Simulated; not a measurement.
Computed with DFT PBE, scalar-relativistic, plane waves, PAW. Settings: cutoff 420 eV, Γ-centred meshes spaced at most about 0.3 Å⁻¹, and about 0.25 Å⁻¹ or finer for metals (2π included), Gaussian smearing. Spin is collinear in cells that carry moments; the others ran without spin or lost their moments.

Formation energies are uncorrected and refer to the elements' standard structures at the same level. The references include grey tin.

Temperature and zero-point effects are left out. Only the structures computed here compete, so a lower one can exist. An odd number of electrons in the primitive cell allows no gap without spin; a larger cell or a magnetic state could open one. The cell is a metal run without spin; a magnetic state may lie lower. The reference form of S is held partly by dispersion forces, which this level lacks.

A search for NbSnS4 gave 5 distinct relaxed structures. Coordination counts S atoms around Nb and Sn (those within 1.25 times the shortest such distance or 1.15 times the sum of covalent radii, 1.27 where that leaves under three; a plus sign parts nearer from farther groups; the shortest distance is added where it exceeds 1.18 times the sum of covalent radii). Cells relaxed within their symmetry can be saddle points.

Question: Which structure of NbSnS4 came out lowest?

Answer: The one with Nb and Sn ordered on fluorite sites, space group R-3m (No. 166), reached from: Mg4SiGe type (R-3m). It has a = 4.456 Å, c = 22.529 Å, 21.5 Å³/atom, no gap on the mesh. Nb is surrounded by 8 S at 2.46–2.59 Å; Sn has 6 S at 2.88 Å and 2 S at 3.43 Å; around S on its first site lie 1 Nb at 2.46 Å and 3 Sn at 2.88 Å; around S on its second site lie 3 Nb at 2.59 Å, 3 S at 2.65 Å, 3 S at 3.34 Å and 1 Sn at 3.43 Å. Its energy over the elements is −0.47 eV/atom. It lies below the elements, which doesn't yet make it stable against other compounds or structures. An observed structure of this formula, if there is one, may be missing.

Space group R-3m:H (No. 166). a = 4.456 Å, b = 4.456 Å, c = 22.529 Å, α = 90.00°, β = 90.00°, γ = 120.00°
```csv
atom,site,symmetry,x,y,z
Nb,3b,-3m,0.3333,0.6667,0.1667
Sn,3a,-3m,0.0000,0.0000,0.0000
S,6c,3m,0.3333,0.6667,0.0576
S,6c,3m,0.6667,0.3333,0.1809
```

Question: How much higher is the P-6m2 structure with 18.4 Å³/atom and coordination Nb 6+3, Sn 3+12 from 3.1 Å (reached from: LaZn4Ni type (P-6m2))?

Answer: 0.79 eV/atom. It has no gap on its mesh.

Question: How much higher is the F-43m structure with 17.8 Å³/atom and coordination Nb 12, Sn 12 from 3.1 Å (reached from: HoCdCu4 type (F-43m))?

Answer: 1.31 eV/atom. It has no gap on its mesh. It has parallel moments up to 0.7 μB.

Some candidate types were left out of the draw beforehand, so a known form may be missing.
